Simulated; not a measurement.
K₃As (BiF3 type), relaxed with r2SCAN, was run in a plane-wave code under altered settings. All numbers are computed, without spin polarisation but where a row says otherwise.

```
CELL_PARAMETERS angstrom
0.00000 4.02715 4.02715
4.02715 0.00000 4.02715
4.02715 4.02715 0.00000
ATOMIC_POSITIONS crystal
K 0.25000 0.25000 0.25000
K 0.75000 0.75000 0.75000
K 0.50000 0.50000 0.50000
As 0.00000 0.00000 0.00000
```

The base run's other keys:
```yaml
kpoints:
  mp_grid: { grid: [4, 4, 4] }
hamiltonian:
  xc: hse06
scf:
  occupations: { method: fixed }
  n_extra_bands: 5
```

It takes 13 iterations with 2637 plane waves at 420 eV and 8 k points, and leaves a mean stress of +0.36 GPa. The gap over this mesh is 1.301 eV. It ran on 4 threads of Arm Neoverse V1 (shared host).

Outcomes, with energy and stress as changes against the base:
```csv
setting,outcome,ΔF (meV/atom),Δ mean stress (GPa),gap on the mesh (eV),iterations,wall time
"PBE hybrid, exx coeff 0.1, omega 0.3 1/Å",converged,–,+0.3,0.854,11,14 s
"PBE hybrid, exx coeff 0.3, omega 0.3 1/Å",converged,–,0.0,1.255,13,15 s
scf.mixing.ndim: 1,converged,0.0,0.0,1.301,16,15 s
basis.ecutrho_ratio: 2,"converged, warned",-0.1,0.0,1.301,13,14 s
```
A dash marks a value that wasn't obtained or can't be compared. Stress is positive in compression. The base took 14 s.

- PBE hybrid, exx coeff 0.1, omega 0.3 1/Å. That is 10 % exact exchange, screened with ω = 0.3 1/Å, against HSE06's 25 % screened at 0.208 1/Å. The mean stress moves by +0.3 GPa and the gap on the mesh by -0.447 eV (to 0.854). Totals of different functionals aren't comparable.
- PBE hybrid, exx coeff 0.3, omega 0.3 1/Å. That is 30 % exact exchange, screened with ω = 0.3 1/Å, against HSE06's 25 % screened at 0.208 1/Å. The mean stress moves by 0.0 GPa and the gap on the mesh by -0.047 eV (to 1.255). Totals of different functionals aren't comparable.
- basis.ecutrho_ratio: 2. Energy, stress and gap stay within 1 meV an atom, 0.1 GPa and 0.005 eV of the base. The result hardly depends on this setting here. Warned: cutoff below recommended.

Within 1 meV an atom, 0.1 GPa and 0.005 eV of the base stay: scf.mixing.ndim: 1; basis.ecutrho_ratio: 2.

Spin-orbit coupling is left out.

The program warns that its thresholds are loose for a hybrid's stress.

The meshes of the hybrids are coarse, so their gaps aren't converged to the digits shown.
